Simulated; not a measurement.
One structure, 5 elements: CsBa3, CsTa3, CsW3, CsOs3, CsBi3

Plane-wave DFT with scalar-relativistic PAW potentials, cutoff 420 eV, Γ-centred meshes chosen by cell and gap, Gaussian smearing with energies taken to zero width. Every cell was relaxed (cell and atoms) in a run of its own, within the symmetry of its start. Functional: PBE.

All members share space group Pm-3n and the same sites; only the element on one set of sites changes (Ba, Ta, W, Os, Bi). Members needn't be the stable form of their composition. Energies over the elements, where given, are against the elements' standard states in the same functional (H₂, N₂, O₂ and halogens uncorrected, Hg as a solid). The first member:

Space group Pm-3n (No. 223). a = 8.255 Å, b = 8.255 Å, c = 8.255 Å, α = 90.00°, β = 90.00°, γ = 90.00°
```tsv
atom	site	symmetry	x	y	z
Cs	2a	m-3.	0.0000	0.0000	0.0000
Ba	6c	-4m.2	0.0000	0.5000	0.2500
```

```csv
compound,V (Å³/atom),a (Å),energy over elements (eV/atom)
CsBa3,70.32,8.255,0.164
CsW3,19.00,5.337,2.491
CsOs3,18.45,5.285,2.855
CsBi3,37.71,6.707,0.250
```

Question: Predict the member with Ta.

Answer: V (Å³/atom) 20.70, a (Å) 5.492, energy over elements (eV/atom) 1.709. Interpolating linearly in position along the row between Ba and W would give 31.83 Å³/atom (53.7 % too large), with 1.909 eV/atom over the elements. Over the whole series the volume has no steady trend along the row (least for Os); all are metallic on the mesh; none is bound against its elements in this structure, and Ba comes closest.

Spin-orbit coupling is left out, which matters for the bands of heavy elements. For Tl, Pb and Bi spin-orbit coupling shifts energies too.

Timing: 11 timed runs behind this took 3.5 s to 2.2 min of wall time each (median 23 s), on one thread of various Arm Neoverse and Intel Xeon processors (where recorded). Launch command of the longest: `dft run input.yaml --threads 1 --pin off --max-ram 2560MiB --backend cpu --events-out ev --progress --plain --runs-dir out`. Some hosts were shared with other jobs. The program was a development build.
